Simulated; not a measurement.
## 3-layer 2H-MoSSe (2H stacking) in a perpendicular field

What dipole does a perpendicular field induce in the 3-layer 2H-MoSSe (2H stacking), and does the gap follow? A positive field points along +c.

Method: plane-wave DFT, PBEsol-D3(BJ), built-in PAW, in the first sound run; inputs show where later runs differ.

This is a report of a sequence of runs, with most program output left out.

### Step 1. Starting point

The cell holds 9 atoms: 3 Se, 3 Mo and 3 S. Cell: a = 3.250 Å, b = 3.250 Å, c = 34.279 Å, α = 90.0°, β = 90.0°, γ = 120.0°. Regions: layer 1: 2H-MoSSe, 3 atoms (1 Se, 1 Mo and 1 S); layer 2: 2H-MoSSe, 3 atoms (1 Se, 1 Mo and 1 S); layer 3: 2H-MoSSe, 3 atoms (1 Se, 1 Mo and 1 S). Vacuum lies along c.

### Step 2. Relaxation

The starting cell is a guess, so the in-plane lattice and the atoms are relaxed first, with the slab cut off from its images along the normal. The program lengthens the vector along the normal by itself, so c and the volume that it reports differ from the typed ones.

input.yaml reads:

```yaml
crystal:
  lattice:
    - [3.25, 0.0, 0.0]
    - [-1.625, 2.8145825623, 0.0]
    - [0.0, 0.0, 34.2792141347]
  atoms:
    - { symbol: Se, position: [0.3333333333, 0.6666666667, 0.2625497762] }
    - { symbol: Mo, position: [0.0, 0.0, 0.3153055208] }
    - { symbol: S, position: [0.3333333333, 0.6666666667, 0.3615331241] }
    - { symbol: Se, position: [0.0, 0.0, 0.4505083261] }
    - { symbol: Mo, position: [0.3333333333, 0.6666666667, 0.5032640707] }
    - { symbol: S, position: [0.0, 0.0, 0.5494916739] }
    - { symbol: Se, position: [0.3333333333, 0.6666666667, 0.6384668759] }
    - { symbol: Mo, position: [0.0, 0.0, 0.6912226205] }
    - { symbol: S, position: [0.3333333333, 0.6666666667, 0.7374502238] }
  periodic: [true, true, false]
kpoints:
  mp_grid: { grid: [12, 12, 1] }
hamiltonian:
  xc: pbesol
  dispersion: d3bj
scf:
  occupations: { method: fermi_dirac, width: 0.05 }
  convergence: { dr2_threshold: 1.0e-09 }
relax:
  f_tol: 0.004
  max_steps: 90
  cell: {}
output:
  write_potential: true
  write_density: true
  volumetric_format: npy
```

The run is started by

```console
dft run input.yaml --threads 8 --pin off --max-ram 12288MiB --backend cpu --events-out ev --progress --plain --runs-dir out
```

The job ended after 1.7 min (8 threads of Arm Neoverse V2, shared host; peak memory 1.8 GiB).

The steps of the relaxation:

| step | energy less that of the first step (eV) | largest force component (eV/Å) | volume (Å³) |
| --- | --- | --- | --- |
| 1 | 0.0000 | 1.8622 | 515.53 |
| 2 | -0.3495 | 2.1872 | 491.40 |
| 3 | -0.7262 | 0.3615 | 484.88 |
| 4 | -0.7899 | 0.1126 | 490.89 |
| 5 | -0.8014 | 0.0890 | 488.58 |
| 6 | -0.8057 | 0.0051 | 490.50 |
| 7 | -0.8056 | 0.0317 | 490.44 |
| 8 | -0.8057 | 0.0023 | 490.39 |
| 9* | -0.8048 | 0.0023 | 490.39 |

Relaxation steps marked * repeat the geometry before them on a plane-wave basis chosen anew for their cell, so energy and pressure can jump there. Relaxation step 7 was tried and not accepted.

Forces are held to the 6 operations that the run works with; a distortion that breaks them can't arise in this run.

| cell as run | before | after | change |
| --- | --- | --- | --- |
| a (Å) | 3.250 | 3.170 | -2.5 % |
| b (Å) | 3.250 | 3.170 | -2.5 % |

The atoms that moved most (Å, along periodic axes as changes of fractional coordinates times the final cell, across vacuum about the mean position):

| atom | dx | dy | dz | length |
| --- | --- | --- | --- | --- |
| Se1 | 0.000 | 0.000 | 0.514 | 0.514 |
| S9 | 0.000 | 0.000 | -0.498 | 0.498 |
| Mo8 | 0.000 | 0.000 | -0.445 | 0.445 |
| Mo2 | 0.000 | 0.000 | 0.410 | 0.410 |
| S3 | 0.000 | 0.000 | 0.357 | 0.357 |
| Se7 | 0.000 | 0.000 | -0.342 | 0.342 |
| Se4 | 0.000 | 0.000 | 0.089 | 0.089 |
| S6 | 0.000 | 0.000 | -0.070 | 0.070 |

This step gave:

- energy at zero smearing: -33630.4890 eV

The lattice constant a goes from 3.250 to 3.170 Å.

### Step 3. Single point, field 0

A sawtooth potential applies the field, turning back in the middle of the vacuum. With the dipole correction the typed value is the field outside the slab. The induced dipole is small, so the SCF threshold is tight.

The cell differs from the one that the last finished run ended in (c 56.358 → 33.268 Å).

input.yaml reads:

```yaml
crystal:
  lattice:
    - [3.1697708501, 0.0, 0.0]
    - [-1.584885425, 2.7451020803, 0.0]
    - [0.0, 0.0, 33.2675116389]
  atoms:
    - { symbol: Se, position: [0.3333333333, 0.6666666667, 0.2705342106] }
    - { symbol: Mo, position: [0.0, 0.0, 0.3217793083] }
    - { symbol: S, position: [0.3333333333, 0.6666666667, 0.3678262269] }
    - { symbol: Se, position: [0.0, 0.0, 0.4514488106] }
    - { symbol: Mo, position: [0.3333333333, 0.6666666667, 0.5026498843] }
    - { symbol: S, position: [0.0, 0.0, 0.5486393035] }
    - { symbol: Se, position: [0.3333333333, 0.6666666667, 0.6321608205] }
    - { symbol: Mo, position: [0.0, 0.0, 0.6834224732] }
    - { symbol: S, position: [0.3333333333, 0.6666666667, 0.7294657894] }
kpoints:
  mp_grid: { grid: [18, 18, 1] }
  band_path:
    path: [[0, 0, 0], [0.5, 0, 0], [0.33333333, 0.33333333, 0], [0, 0, 0]]
    npoints: 16
hamiltonian:
  xc: pbesol
  dispersion: d3bj
scf:
  occupations: { method: fermi_dirac, width: 0.05 }
  convergence: { dr2_threshold: 1.0e-10 }
efield:
  axis: 3
  dipole_correction: true
  ramp_position: 0.97
  ramp_width: 0.06
  amplitude: 0
output:
  dos: { projected: true, e_range: [-6, 5] }
  bader: true
  write_potential: true
  write_density: true
  volumetric_format: npy
  elf: true
```

Elapsed: 28 s, on 8 threads; peak memory 1.6 GiB.

This step gave:

```
energy at zero smearing            : -33630.4921 eV
dipole along the normal            : -0.08861 e·Å
gap along the path                 : 0.2205 eV
smallest direct gap along the path : 0.7298 eV
step between the vacuum levels     : 1.843 eV
ionisation energy, upper face      : 5.724 eV
electron affinity, upper face      : 5.504 eV
ionisation energy, lower face      : 3.881 eV
gap, the smaller of path and mesh  : 0.2205 eV
```

Running mean over a fixed 2.5 Å (it still follows the layers) of the planar mean; the ramp of the sawtooth is left out. Table of electron's electrostatic potential energy less the Fermi level by z:

| z (Å) | electron's electrostatic potential energy less the Fermi level (eV) |
| --- | --- |
| 3.5 | 3.82 |
| 4.0 | 3.82 |
| 4.5 | 3.82 |
| 5.0 | 3.82 |
| 5.5 | 3.81 |
| 6.0 | 3.78 |
| 6.5 | 3.64 |
| 7.0 | 2.95 |
| 7.5 | 1.19 |
| 8.0 | -0.911 |
| 8.5 | -3.04 |
| 9.0 | -5.55 |
| 9.5 | -9.24 |
| 10.0 | -11.6 |
| 10.5 | -12.0 |
| 11.0 | -12.4 |
| 11.5 | -12.1 |
| 12.0 | -8.68 |
| 12.5 | -4.78 |
| 13.0 | -2.74 |
| 13.5 | -1.80 |
| 14.0 | -1.52 |
| 14.5 | -2.64 |
| 15.0 | -4.95 |
| 15.5 | -8.60 |
| 16.0 | -11.0 |
| 16.5 | -11.5 |
| 17.0 | -11.9 |
| 17.5 | -11.6 |
| 18.0 | -8.28 |
| 18.5 | -4.33 |
| 19.0 | -2.26 |
| 19.5 | -1.29 |
| 20.0 | -0.968 |
| 20.5 | -2.05 |
| 21.0 | -4.28 |
| 21.5 | -7.93 |
| 22.0 | -10.4 |
| 22.5 | -10.9 |
| 23.0 | -11.3 |
| 23.5 | -11.1 |
| 24.0 | -7.78 |
| 24.5 | -3.67 |
| 25.0 | -0.944 |
| 25.5 | 1.76 |
| 26.0 | 4.23 |
| 26.5 | 5.36 |
| 27.0 | 5.60 |
| 27.5 | 5.65 |
| 28.0 | 5.66 |
| 28.5 | 5.66 |
| 29.0 | 5.66 |
| 29.5 | 5.66 |
| 30.0 | 5.66 |

The density of states has structure finer than the step of the table below, so its rows give means over 0.25 eV, whole bins alone (the curve runs from -6 to 2.13 eV). Peaks (eV: height): -5.450: 12.7, -4.290: 11.3, -3.350: 11.4, -2.030: 12.6, -1.530: 13.9, 1.750: 13.4, 2.110: 15.7.

Table of density of states by energy, zero at the Fermi level of the run, which the smearing sets inside the gap; means over each step:

| energy (eV) | density of states (states/eV a cell) |
| --- | --- |
| -5.75 | 5.15 |
| -5.50 | 9.11 |
| -5.25 | 5.16 |
| -5.00 | 6.53 |
| -4.75 | 6.39 |
| -4.50 | 5.92 |
| -4.25 | 8.31 |
| -4.00 | 7.90 |
| -3.75 | 6.28 |
| -3.50 | 8.20 |
| -3.25 | 8.34 |
| -3.00 | 7.43 |
| -2.75 | 7.26 |
| -2.50 | 7.78 |
| -2.25 | 6.81 |
| -2.00 | 8.59 |
| -1.75 | 6.57 |
| -1.50 | 6.77 |
| -1.25 | 3.72 |
| -1.00 | 4.59 |
| -0.75 | 3.37 |
| -0.50 | 1.26 |
| -0.25 | 0.297 |
| 0.00 | 0.0491 |
| 0.25 | 1.38 |
| 0.50 | 3.33 |
| 0.75 | 3.46 |
| 1.00 | 7.13 |
| 1.25 | 7.45 |
| 1.50 | 7.91 |
| 1.75 | 8.94 |
| 2.00 | 8.77 |

Projected DOS per atom over height of the atomic layer and energy from the Fermi level. Layers: Se Mo S Se Mo S Se Mo S from below.

Ten even steps from '_' (0.00 states/eV) to '@' (2.83 states/eV), each cell a mean:
```
..--..::++::..##..
..==::::@@::..==__
::@@::..**..__..__
::%%....--________
::**..____________
__..______________
__________________
____________..==..
________..__::++--
______..++::..::..
..==....--..----::
..++::----::==----
::--..====::::::::
----::--::--..::::
==----..--::::----
::::::..--::::----
..--::::----::----
::----::--::::::--
::--::::::--......
--::::::::::......
------......::--==
............--::..
```
Columns: height of the atomic layer (Å) from 9 to 24.3 (not evenly spaced); rows upwards: energy from the Fermi level (eV) from -5.96 to 2.14.

Electronic bands along the path, in eV, zero at the Fermi level of the run, which the smearing sets inside the gap:

| point | band 51 | band 52 | band 53 | band 54 | band 55 | band 56 | band 57 | band 58 |
| --- | --- | --- | --- | --- | --- | --- | --- | --- |
| Γ | -1.46 | -0.97 | -0.65 | -0.06 | 1.51 | 1.51 | 1.92 | 1.92 |
| halfway | -1.88 | -1.69 | -1.55 | -1.11 | 0.48 | 1.00 | 1.11 | 1.53 |
| M | -1.66 | -1.57 | -1.05 | -0.95 | 0.88 | 1.22 | 1.42 | 1.82 |
| halfway | -2.30 | -1.72 | -1.19 | -0.59 | 0.73 | 1.25 | 1.56 | 1.64 |
| K | -2.51 | -1.49 | -0.97 | -0.38 | 0.35 | 0.88 | 1.05 | 1.46 |
| halfway | -2.08 | -1.55 | -1.53 | -0.96 | 0.17 | 0.74 | 1.00 | 1.22 |
| Γ | -1.46 | -0.97 | -0.65 | -0.06 | 1.51 | 1.51 | 1.92 | 1.92 |

Electrostatic potential energy in the ca plane at fractional y = 0.667, with atoms of Se and S and Mo within 0.2 Å of it. With pseudopotentials it is smooth inside the atoms' cores, unlike the true potential.

Values in eV, 5 rows by 16 columns, each cell a mean:
```
 10  10  10   9   9   6   1 -12   3   8   8  -5   0   4   1   1
 10  10  10   9   8  -1   0  -5   0   3   8   1   0  -7   1   4
 10  10  10   9   3 -11  -8   3 -20 -18   8   7 -10 -40  -9   8
 10  10  10   9   2  -8  -9   4 -24 -22   8   7 -13 -42 -12   8
 10  10  10   9   7  -8  -3  -1  -6  -3   8   3  -2 -21  -1   6
```
Columns run along c (16.0 Å, from fractional 0.10 to 0.59 of the cell; values clipped at the 3rd and 97th percentile), rows up along a (3.2 Å). Atoms in or near the plane, at fractional coordinates: Se at (0.27, 0.33), S at (0.37, 0.33), Mo at (0.50, 0.33).

Valence density in the ca plane at fractional y = 0.667, with atoms of Se and S and Mo within 0.2 Å of it. It is the smooth field of the valence electrons, not physical close to the nuclei.

Values in e/Å³, 5 rows by 16 columns, each cell a mean:
```
 0  0  0  0  0  0  0  0  1  1  0  0  0  1  0  0
 0  0  0  0  0  0  0  1  0  0  0  0  0  0  1  1
 0  0  0  0  0  0  1  8  0  1  1  1  0  0  3  3
 0  0  0  0  0  0  2 15  1  1  1  1  0  0  3  4
 0  0  0  0  0  0  0  1  0  0  1  0  0  0  1  1
```
Columns run along c (16.0 Å, from fractional 0.06 to 0.54 of the cell), rows up along a (3.2 Å). Atoms in or near the plane, at fractional coordinates: Se at (0.27, 0.33), S at (0.37, 0.33), Mo at (0.50, 0.33).

ELF in the ca plane at fractional y = 0.667, with atoms of Se and S and Mo within 0.2 Å of it. It is the smooth field of the valence electrons, not physical close to the nuclei.

Ten even steps from '0' (0.00) to '9' (0.90), each cell a mean:
```
00000000000012334212421233101477776422468886
00000000000001233212421222101578776432468887
00000000001356777632224677620256764222247764
00000000014789877863237889972023442477523431
00000000136899733763247525994001223766742210
00000000136999723663257514994001223765742110
00000000024799877763247878982013432577533421
00000000001367777642224788731256664233246764
```
Columns run along c (16.0 Å, from fractional 0.10 to 0.59 of the cell), rows up along a (3.2 Å). Atoms in or near the plane, at fractional coordinates: Se at (0.27, 0.33), S at (0.37, 0.33), Mo at (0.50, 0.33).

The gap is 0.22 eV, with the valence edge 5.72 eV and the conduction edge 5.50 eV under the upper vacuum level.

### Step 4. Single point, field 0.1 V/Å

input.yaml, as its differences from that of step 3:

```diff
@@ -31,6 +31,4 @@
   ramp_width: 0.06
-  amplitude: 0
+  amplitude: 0.1
 output:
-  dos: { projected: true, e_range: [-6, 5] }
-  bader: true
   write_potential: true
@@ -38,2 +36 @@
   volumetric_format: npy
-  elf: true
```

Run time: 23 s. Hardware: 8 threads; peak memory 1.4 GiB.

The dipole is -0.00832 e·Å, 0.0803 e·Å from its value without field, and the gap 0.165 eV.

### Step 5. Single point, field -0.1 V/Å

input.yaml, as its differences from that of step 4:

```diff
@@ -31,3 +31,3 @@
   ramp_width: 0.06
-  amplitude: 0.1
+  amplitude: -0.1
 output:
```

The job ended after 22 s (8 threads; peak memory 1.4 GiB).

The dipole is -0.168 e·Å, -0.0794 e·Å from its value without field, and the gap 0.285 eV.

### Step 6. Single point, field 0.5 V/Å

input.yaml, as its differences from that of step 5:

```diff
@@ -31,3 +31,3 @@
   ramp_width: 0.06
-  amplitude: -0.1
+  amplitude: 0.5
 output:
```

Run time: 24 s. Hardware: 8 threads; peak memory 1.4 GiB.

The dipole is 0.319 e·Å, 0.408 e·Å from its value without field.

### Step 7. Atoms held, field -0.3 V/Å

input.yaml, as its differences from that of step 6:

```diff
@@ -31,4 +31,6 @@
   ramp_width: 0.06
-  amplitude: 0.5
+  amplitude: -0.3
 output:
+  dos: { projected: true, e_range: [-6, 5] }
+  bader: true
   write_potential: true
@@ -36 +38,2 @@
   volumetric_format: npy
+  elf: true
```

It took 29 s on 8 threads; peak memory 1.6 GiB; 3.8 min of CPU time.

The dipole is -0.325 e·Å, -0.236 e·Å from its value without field, and the gap 0.429 eV.

### Step 8. Response, atoms held

This step: plane-wave DFT, PBEsol-D3(BJ), built-in PAW; response to a field along the normal, atoms held.

The dipoles give the slope, and the difference of two potentials shows where the field is screened.

This step gave:

```yaml
equivalent_conductor_thickness_p_eps_0ae: 16.61 Å
distance_between_the_outer_atoms: 15.27 Å
```

Dipole of the cell against applied field:

| applied field (V/Å) | dipole of the cell (e·Å) |
| --- | --- |
| -0.300 | -0.325 |
| -0.100 | -0.168 |
| 0.000 | -0.0886 |
| 0.100 | -0.00832 |
| 0.500 | 0.319 |

Local field over the applied field, running mean. From the potentials at -0.1 and 0.1 V/Å; running mean over 2.5 Å. Table of local field over applied field by z:

z (Å), local field over applied field and a bar:
```
        5      0.995 ##############################
        6      0.960 #############################
        7      0.777 #######################
        8      0.434 #############
        9      0.128 ###
       10      0.033 
       11      0.029 
       12      0.055 #
       13      0.114 ###
       14      0.115 ###
       15      0.055 #
       16      0.020 
       17      0.021 
       18      0.055 #
       19      0.127 ###
       20      0.136 ####
       21      0.071 ##
       22      0.033 
       23      0.038 #
       24      0.115 ###
       25      0.395 ############
       26      0.740 ######################
       27      0.950 #############################
       28      0.994 ##############################
```

The induced electron density oscillates, so the rows of the table below give means over windows of 3.1 Å about each position, cut where the curve ends. Its maxima inside the range that stand out by 2 % of the span (Å: e/Å³ per V/Å): 7.8: 0.00360, 10.8: 7.4e-4, 14.0: 9.3e-4, 17.0: 2.3e-4, 20.1: 0.00100, 22.3: 1.1e-4, 23.2: 4.5e-4, 24.4: -7.6e-4. Its minima: 10.1: -8.1e-4, 13.0: -9.4e-4, 16.0: -3.7e-4, 18.9: -0.00122, 21.9: -5.5e-4, 22.8: -1.8e-4, 24.1: -1.0e-3, 25.3: -0.00365.

Electrons, planar mean, per unit field. Table of induced electron density by z; means over each step:

| z (Å) | induced electron density (e/Å³ per V/Å) |
| --- | --- |
| 5.69 | 3.5e-4 |
| 8.79 | 0.00133 |
| 11.89 | -2.3e-4 |
| 14.99 | 2.8e-4 |
| 18.09 | -3.4e-4 |
| 21.19 | 3.1e-4 |
| 24.29 | -0.00133 |
| 27.39 | -3.7e-4 |

The smaller of the gaps on the path and on the k-mesh, counted as 0 under 0.03 eV. Gap against applied field:

| applied field (V/Å) | gap (eV) |
| --- | --- |
| -0.300 | 0.429 |
| -0.100 | 0.285 |
| 0.000 | 0.221 |
| 0.100 | 0.165 |
| 0.500 | 0 |

By hand: between -0.1 and 0.1 V/Å the dipole changes by 0.1597 e·Å, a slope of 0.7986 e·Å²/V. A perfect conductor of thickness t has p = ε₀AEt, so t = 180.95 × 0.7986 / 8.701 = 16.61 Å (e/ε₀ = 180.95 V·Å, A in Å²).

The induced dipole is that of a conductor 16.61 Å thick.

### Step 9. With spin-orbit coupling, k-mesh 12×12×1

This step: plane-wave DFT, PBE, fully relativistic PAW with spin-orbit coupling.

Heavy atoms split their bands by spin-orbit coupling, so this run uses fully relativistic files and two-component states.

input.yaml, as its differences from that of step 7:

```diff
@@ -16,3 +16,3 @@
 kpoints:
-  mp_grid: { grid: [18, 18, 1] }
+  mp_grid: { grid: [12, 12, 1] }
   band_path:
@@ -21,7 +21,10 @@
 hamiltonian:
-  xc: pbesol
-  dispersion: d3bj
+  xc: pbe
+  pseudopotentials: { kind: paw_fr }
+magnetization:
+  noncollinear: true
+  spin_orbit: true
 scf:
   occupations: { method: fermi_dirac, width: 0.05 }
-  convergence: { dr2_threshold: 1.0e-10 }
+  convergence: { dr2_threshold: 1.0e-09 }
 efield:
@@ -31,6 +34,4 @@
   ramp_width: 0.06
-  amplitude: -0.3
+  amplitude: 0
 output:
-  dos: { projected: true, e_range: [-6, 5] }
-  bader: true
   write_potential: true
@@ -38,2 +39 @@
   volumetric_format: npy
-  elf: true
```

The job ended after 2.2 min (8 threads; peak memory 5.2 GiB; 17 min of CPU time).

Numbers from this step:

| Quantity | Value |
| --- | --- |
| energy at zero smearing | -33992.0371 eV |
| dipole along the normal | -0.09187 e·Å |
| gap along the path | 0.2022 eV |
| smallest direct gap along the path | 0.5961 eV |
| step between the vacuum levels | 1.911 eV |
| ionisation energy, upper face | 5.698 eV |
| electron affinity, upper face | 5.496 eV |
| ionisation energy, lower face | 3.788 eV |
| gap, the smaller of path and mesh | 0.2022 eV |

Electronic bands along the path, in eV, zero at the Fermi level of the run, which the smearing sets inside the gap:

| point | band 105 | band 106 | band 107 | band 108 | band 109 | band 110 | band 111 | band 112 |
| --- | --- | --- | --- | --- | --- | --- | --- | --- |
| Γ | -0.65 | -0.65 | -0.06 | -0.06 | 1.42 | 1.42 | 1.50 | 1.50 |
| halfway | -1.53 | -1.51 | -1.09 | -1.07 | 0.45 | 0.49 | 0.96 | 0.96 |
| M | -1.04 | -1.04 | -0.92 | -0.92 | 0.84 | 0.84 | 1.20 | 1.20 |
| halfway | -1.25 | -1.12 | -0.63 | -0.51 | 0.69 | 0.72 | 1.22 | 1.26 |
| K | -1.04 | -0.89 | -0.43 | -0.28 | 0.32 | 0.33 | 0.87 | 0.88 |
| halfway | -1.52 | -1.47 | -0.98 | -0.91 | 0.16 | 0.17 | 0.73 | 0.77 |
| Γ | -0.65 | -0.65 | -0.06 | -0.06 | 1.42 | 1.42 | 1.50 | 1.50 |

The gap is 0.20 eV, with the valence edge 5.70 eV and the conduction edge 5.50 eV under the upper vacuum level.

(Continued in part 2 of 2.)

[Logs are printed without paths, hosts, clocks, repeated set-up lines and the standing remarks that a program may print on its own settings, such as how far it seeks lower states.]

[Hosts, paths, dates, database ids (printed as entryN), source tags and the programs' standing remarks are cut or masked in the printed files.]

[Maps of the electrostatic potential energy from the program leave out the sawtooth potential of an applied field or a dipole correction, so their vacuum need not be flat; planar profiles and work functions include it.]

[The density of states shown here was stored with 400 of the rows of the run's finer table, so its peaks can read low, often by over a quarter, or be missed, and its means over a window can be off by a tenth or more.]
